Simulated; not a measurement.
# Mg/GaN/Zr: conductance against the thickness of the layer, part 2 of 5

How fast does the current through Mg/GaN/Zr fall with each added layer? The lower electrode is Mg hcp(0001), the upper one Zr hcp(0001); the barrier is GaN wurtzite(0001) (whole bilayers). In the first transport cell, after relaxation, the nearest pair of electrode and barrier is Mg–N at 2.42 Å, at a slant, at the lower face and Zr–Ga at 3.00 Å, at a slant, at the upper one. All share a net of side 3.205 Å, which strains the lower electrode by +0.5 %, the upper one by -0.8 % and the barrier by -0.5 %, against typed lattice constants near PBE's. The first steps treat the bulk electrodes alone.

PBE DFT, plane waves, PAW files (the session's first sound run).

So far: The structure; The strained electrode, electrode Mg hcp(0001); Layer spacing of the electrode, electrode Zr hcp(0001).

## Step 4: Relaxing the interfaces

System of this step: Mg/GaN/Zr. The cell holds 16 atoms: 4 Mg, 4 N, 4 Ga and 4 Zr. Cell: a = 3.205 Å, b = 3.205 Å, c = 43.609 Å, α = 90.0°, β = 90.0°, γ = 120.0°. Vacuum lies along c.

Tunnelling depends exponentially on distance, so the interfaces are relaxed first. A short slab in vacuum serves: only the barrier and the layers next to it are taken over, and later cells can add or drop layers in the barrier's middle. The dipole correction removes the field that unlike faces would set up across the vacuum.

input.yaml reads:

```yaml
crystal:
  lattice:
    - [3.205, 0.0, 0.0]
    - [-1.6025, 2.7756114191, 0.0]
    - [0.0, 0.0, 43.6088858716]
  atoms:
    - { symbol: Mg, position: [0.0, 0.0, 0.1834488509] }
    - { symbol: Mg, position: [0.33333333, 0.66666667, 0.242759205] }
    - { symbol: Mg, position: [0.0, 0.0, 0.3020695591] }
    - { symbol: Mg, position: [0.33333333, 0.66666667, 0.3613799132] }
    - { symbol: "N", position: [0.66666667, 0.33333333, 0.3873730244] }
    - { symbol: Ga, position: [0.0, 0.0, 0.4022007753] }
    - { symbol: "N", position: [0.0, 0.0, 0.4476484345] }
    - { symbol: Ga, position: [0.66666667, 0.33333333, 0.4624761854] }
    - { symbol: "N", position: [0.66666667, 0.33333333, 0.5079238446] }
    - { symbol: Ga, position: [0.0, 0.0, 0.5227515954] }
    - { symbol: "N", position: [0.0, 0.0, 0.5681992546] }
    - { symbol: Ga, position: [0.66666667, 0.33333333, 0.5830270055] }
    - { symbol: Zr, position: [0.0, 0.0, 0.6377569402] }
    - { symbol: Zr, position: [0.66666667, 0.33333333, 0.6973550098] }
    - { symbol: Zr, position: [0.0, 0.0, 0.7569530795] }
    - { symbol: Zr, position: [0.66666667, 0.33333333, 0.8165511491] }
kpoints:
  mp_grid: { grid: [8, 8, 1] }
scf:
  occupations: { method: fermi_dirac, width: 0.1 }
  max_iter: 150
hamiltonian:
  xc: pbe
efield:
  axis: 3
  dipole_correction: true
relax:
  f_tol: 0.04
  max_steps: 60
output:
  forces: true
```

On the command line:

```console
> dft run input.yaml --threads 4 --pin off --max-ram 10240MiB --backend cpu --events-out ev --progress --plain --runs-dir out
```

Numbers of over 12 decimals in the logs are rounded to 6 here.

What it wrote:

```text
[...]
Crystal: 16 atoms, lattice volume = 387.937 Å³
Basis set: ecut = 420 eV, 7669 PW (Γ), exchange–correlation on 48×48×600 points (8 copies of the dense FFT grid, shifted against one another)
Bands: 96, of which v1, the nominal top of the filled ones, is band 80 counted from 1 (79 counted from 0)
Symmetry: 6 space group operations
[...]
k-points: 10 of 64 (time reversal used)
[...]
SCF iter   1: F=—  HF=-41099.828597 eV  |F-HF|=—  |Δ(HF+E_count)|=         —  Δρ=5.32e-3  dr2=5.36e0  ethr=1.77e-3  p=-0.019 e·Å  D=-9.05e-3 V/Å  ΔV_dip=0.39 eV  dr2_dipole=1.08e0  V_vac-E_F(+/−)=4.20/3.80 eV  ⟨swp⟩=12.2  Hψ=4733  notcnv=0
efield: sawtooth ramp at fractional position 0.9500 (placed from the atoms, in the widest stretch of the axis that holds none; the zero of the levels goes with the place), width 0.1000; the density the first Hamiltonian is built on has a dipole p = -0.019 e·Å; the dipole correction subtracts the counter field D = -9.05e-3 V/Å, which shifts the + side's vacuum level by +0.39 eV against the − side's; the planar-averaged density in the ramp window peaks in size at 1.1e-4 e/Å³
[...]
SCF iter   2: F=—  HF=-41099.764618 eV  |F-HF|=—  |Δ(HF+E_count)|=   6.40e-2  Δρ=4.02e-3  dr2=4.02e0  ethr=1.77e-3  p=-0.020 e·Å  D=-9.49e-3 V/Å  ΔV_dip=0.41 eV  dr2_dipole=1.86e0  V_vac-E_F(+/−)=4.21/3.80 eV  ⟨swp⟩=3.2  Hψ=1259  notcnv=0  defer=4
[...]
SCF iter   7: F=-41099.702370 eV  HF=-41099.702387 eV  |F-HF|=1.71e-5  |Δ(HF+E_count)|=   3.43e-6  Δρ=2.29e-5  dr2=1.28e-5  ethr=2.50e-8  p=-0.023 e·Å  D=-1.07e-2 V/Å  ΔV_dip=0.47 eV  dr2_dipole=6.84e-6  V_vac-E_F(+/−)=4.19/3.72 eV  ⟨swp⟩=3.8  Hψ=3461  notcnv=0
WARN: efield: at this solve's end the planar-averaged density reaches 3.41e-5 e/Å³ inside the ramp window [0.9271, 0.0729] (bound 1e-5 e/Å³); the window's nearer edge stands 4.82 Å from this solve's nearest atom along the axis. Its work functions, free energy, forces, stress, dipole, levels and responses can be off, and this figure does not tell by how much. A short vacuum, a low `basis.ecutwfc` or `basis.ecutrho_ratio` and negative occupations (`scf.occupations.method`) can put density there. See the manual's quickstart, § The vacuum guard
SCF 1 converged in 7 iterations: F = -41099.702370 eV  dr2 = 1.28e-5
[...]
relax step   1: F+E_penalty+E_count = -41099.70236968 eV  Δ(F+E_penalty+E_count) = +0.000e0 eV  max|allowed force component| = 3.686e0 eV/Å  Δτ_max = 0.0000 Å  (7 SCF iters, dr2 threshold 4.00e-5 eV, accepted)
[...]
SCF iter   1: F=—  HF=-41100.555300 eV  |F-HF|=—  |Δ(HF+E_count)|=         —  Δρ=8.28e-3  dr2=1.10e0  ethr=6.85e-4  p=-0.023 e·Å  D=-1.07e-2 V/Å  ΔV_dip=0.47 eV  dr2_dipole=2.02e-1  V_vac-E_F(+/−)=4.22/3.75 eV  ⟨swp⟩=1.0  Hψ=3613  notcnv=0  defer=2
efield: sawtooth ramp at fractional position 0.9500 (handed on by an earlier solve), width 0.1000; the density the first Hamiltonian is built on has a dipole p = -0.023 e·Å; the dipole correction subtracts the counter field D = -1.07e-2 V/Å, which shifts the + side's vacuum level by +0.47 eV against the − side's; the planar-averaged density in the ramp window peaks in size at 2.3e-5 e/Å³
[...]
SCF iter   2: F=—  HF=-41100.490028 eV  |F-HF|=—  |Δ(HF+E_count)|=   6.53e-2  Δρ=4.65e-3  dr2=4.30e-1  ethr=6.85e-4  p=-0.016 e·Å  D=-7.67e-3 V/Å  ΔV_dip=0.33 eV  dr2_dipole=2.15e-2  V_vac-E_F(+/−)=4.03/3.70 eV  ⟨swp⟩=3.4  Hψ=1781  notcnv=0  defer=2
[...]
SCF iter   6: F=-41100.448613 eV  HF=-41100.448643 eV  |F-HF|=3.04e-5  |Δ(HF+E_count)|=   5.29e-5  Δρ=6.29e-5  dr2=3.52e-5  ethr=6.25e-8  p=-0.022 e·Å  D=-1.02e-2 V/Å  ΔV_dip=0.44 eV  dr2_dipole=1.29e-5  V_vac-E_F(+/−)=4.15/3.70 eV  ⟨swp⟩=3.1  Hψ=3761  notcnv=0
[...]
SCF 2 converged in 6 iterations: F = -41100.448613 eV  dr2 = 3.52e-5
relax step   2: F+E_penalty+E_count = -41100.44861277 eV  Δ(F+E_penalty+E_count) = -7.462e-1 eV  max|allowed force component| = 1.850e0 eV/Å  Δτ_max = 0.1963 Å  (6 SCF iters, dr2 threshold 1.00e-4 eV, accepted)
[...]
SCF iter   6: F=-41100.747554 eV  HF=-41100.747589 eV  |F-HF|=3.53e-5  |Δ(HF+E_count)|=   8.11e-6  Δρ=8.25e-5  dr2=5.29e-5  ethr=6.25e-8  p=-0.023 e·Å  D=-1.05e-2 V/Å  ΔV_dip=0.46 eV  dr2_dipole=1.64e-6  V_vac-E_F(+/−)=4.18/3.72 eV  ⟨swp⟩=3.0  Hψ=3616  notcnv=0
[...]
SCF 3 converged in 6 iterations: F = -41100.747554 eV  dr2 = 5.29e-5
[...]
relax step   3: F+E_penalty+E_count = -41100.74755360 eV  Δ(F+E_penalty+E_count) = -2.989e-1 eV  max|allowed force component| = 3.944e-1 eV/Å  Δτ_max = 0.1930 Å  (6 SCF iters, dr2 threshold 1.00e-4 eV, accepted)
[...]
relax step   4: F+E_penalty+E_count = -41100.79601403 eV  Δ(F+E_penalty+E_count) = -4.846e-2 eV  max|allowed force component| = 2.210e-1 eV/Å  Δτ_max = 0.1917 Å  (7 SCF iters, dr2 threshold 9.72e-6 eV, accepted)
[...]
relax step   5: F+E_penalty+E_count = -41100.80044902 eV  Δ(F+E_penalty+E_count) = -4.435e-3 eV  max|allowed force component| = 4.836e-2 eV/Å  Δτ_max = 0.0621 Å  (7 SCF iters, dr2 threshold 3.05e-6 eV, accepted)
SCF iter   1: F=—  HF=-41100.801246 eV  |F-HF|=—  |Δ(HF+E_count)|=         —  Δρ=2.59e-4  dr2=1.21e-3  ethr=1.28e-5  p=-0.025 e·Å  D=-1.18e-2 V/Å  ΔV_dip=0.52 eV  dr2_dipole=1.22e-5  V_vac-E_F(+/−)=4.18/3.67 eV  ⟨swp⟩=2.0  Hψ=1517  notcnv=0  defer=3
[...]
SCF iter   6: F=-41100.800839 eV  HF=-41100.800839 eV  |F-HF|=9.30e-8  |Δ(HF+E_count)|=   3.22e-8  Δρ=3.60e-6  dr2=8.66e-8  ethr=6.25e-11  p=-0.025 e·Å  D=-1.17e-2 V/Å  ΔV_dip=0.51 eV  dr2_dipole=2.96e-8  V_vac-E_F(+/−)=4.18/3.66 eV  ⟨swp⟩=3.3  Hψ=3665  notcnv=0
[...]
SCF 6 converged in 6 iterations: F = -41100.800839 eV  dr2 = 8.66e-8
relax step   6: F+E_penalty+E_count = -41100.80083861 eV  Δ(F+E_penalty+E_count) = -3.896e-4 eV  max|allowed force component| = 1.404e-2 eV/Å  Δτ_max = 0.0061 Å  (6 SCF iters, accepted)
SCF converged after 6 iterations
Free energy (F): -41100.800839 eV
[...]
Internal energy: -41100.599536 eV  (E = F + TS)
E sigma→0 (E₀):  -41100.700187 eV
Entropy (-TS):   -0.201303 eV (-12.581 meV/atom)
Fermi energy:    6.275843 eV
Dipole field:    D = -0.011575 V/Å  (p = -0.024816 e·Å, saw-weighted, corrected)
Work function:   Φ+ = 4.1725 eV   Φ− = 3.6679 eV
Levels:          The Fermi level and band energies are counted from a zero that moves with the ramp; work functions are not
Vacuum region:   at the solve's end the planar-averaged density reaches 3.34e-5 e/Å³ inside the ramp window [0.9271, 0.0729] (bound 1e-5 e/Å³)
[...]
--- Forces (eV/Å), atoms counted from 1 ---
  atom   1  Mg     0.00000000     0.00000000    -0.00041083
  atom   2  Mg     0.00000000    -0.00000000     0.00110308
  atom   3  Mg     0.00000000     0.00000000    -0.00134138
  atom   4  Mg     0.00000000    -0.00000000    -0.00595582
  atom   5  N      0.00000000    -0.00000000     0.00837660
  atom   6  Ga     0.00000000     0.00000000    -0.00208347
  atom   7  N      0.00000000     0.00000000     0.00455976
  atom   8  Ga     0.00000000    -0.00000000    -0.00981467
  atom   9  N      0.00000000    -0.00000000     0.01404070
  atom  10  Ga     0.00000000     0.00000000    -0.01225283
  atom  11  N      0.00000000     0.00000000     0.01159608
  atom  12  Ga     0.00000000    -0.00000000    -0.00344181
  atom  13  Zr    -0.00000000     0.00000000    -0.00385621
  atom  14  Zr     0.00000000    -0.00000000    -0.00086032
  atom  15  Zr    -0.00000000     0.00000000     0.00018208
  atom  16  Zr     0.00000000    -0.00000000     0.00017545
  max |Σ_I F_I| component: 1.64e-5 eV/Å
--- Relaxed structure (6 steps of the walk, 6 accepted, 0 SCFs on fresh bases) ---
  F+E_penalty+E_count = -41100.80083861 eV   max|allowed force component| = 1.404e-2 eV/Å
  atoms:
    - { symbol: Mg, position: [3.87335286114478e-17, -8.326672674348918e-17, 0.176482] }
    - { symbol: Mg, position: [0.333333, 0.666667, 0.235758] }
    - { symbol: Mg, position: [3.6112562097917495e-17, -8.326672674348918e-17, 0.293601] }
    - { symbol: Mg, position: [0.333333, 0.666667, 0.350801] }
    - { symbol: N, position: [0.666667, 0.333333, 0.386666] }
    - { symbol: Ga, position: [5.605750361668292e-17, -8.326672674348918e-17, 0.405166] }
    - { symbol: N, position: [5.4256894650205236e-17, -8.326672674348918e-17, 0.449581] }
    - { symbol: Ga, position: [0.666667, 0.333333, 0.465514] }
    - { symbol: N, position: [0.666667, 0.333333, 0.509998] }
    - { symbol: Ga, position: [5.649929699417547e-17, -8.326672674348918e-17, 0.525970] }
    - { symbol: N, position: [5.4766611540971e-17, -8.326672674348918e-17, 0.570424] }
    - { symbol: Ga, position: [0.666667, 0.333333, 0.587552] }
    - { symbol: Zr, position: [5.799507294740254e-17, -8.326672674348918e-17, 0.641833] }
    - { symbol: Zr, position: [0.666667, 0.333333, 0.700348] }
    - { symbol: Zr, position: [5.959494887653116e-17, -8.326672674348918e-17, 0.761946] }
    - { symbol: Zr, position: [0.666667, 0.333333, 0.818232] }
```

Wall time 82 s (4 threads of Arm Neoverse N1, shared host); peak memory 1.2 GiB; 5.4 min of CPU time.

The steps of the relaxation:

```tsv
step	energy less that of the first step (eV)	largest force component (eV/Å)
1	0.0000	3.6861
2	-0.7462	1.8500
3	-1.0452	0.3944
4	-1.0936	0.2210
5	-1.0981	0.0484
6	-1.0985	0.0140
```

Forces are held to the 6 operations that the run works with; a distortion that breaks them can't arise in this run.

The atoms that moved most (Å):

```tsv
atom	dx	dy	dz	length
Mg4	0.000	0.000	-0.461	0.461
Mg3	0.000	0.000	-0.369	0.369
Mg2	0.000	0.000	-0.305	0.305
Mg1	0.000	0.000	-0.304	0.304
Zr15	0.000	0.000	0.218	0.218
Ga12	0.000	0.000	0.197	0.197
Zr13	0.000	0.000	0.178	0.178
Ga10	0.000	0.000	0.140	0.140
```

Numbers from this step:

- free energy: -41100.8008 eV
- Fermi energy: 6.276 eV

The largest force component on a free atom ends at 0.014 eV/Å. At one or more of this run's solves the program warned of density in the dipole ramp over its bound, where dipole, forces and levels can be off.

(Part 2 of 5 ends here.)

[Logs are printed without paths, hosts, clocks, repeated set-up lines and the standing remarks that a program may print on its own settings, such as how far it seeks lower states.]

[Hosts, paths, dates, database ids (printed as entryN), source tags and the programs' standing remarks are cut or masked in the printed files.]
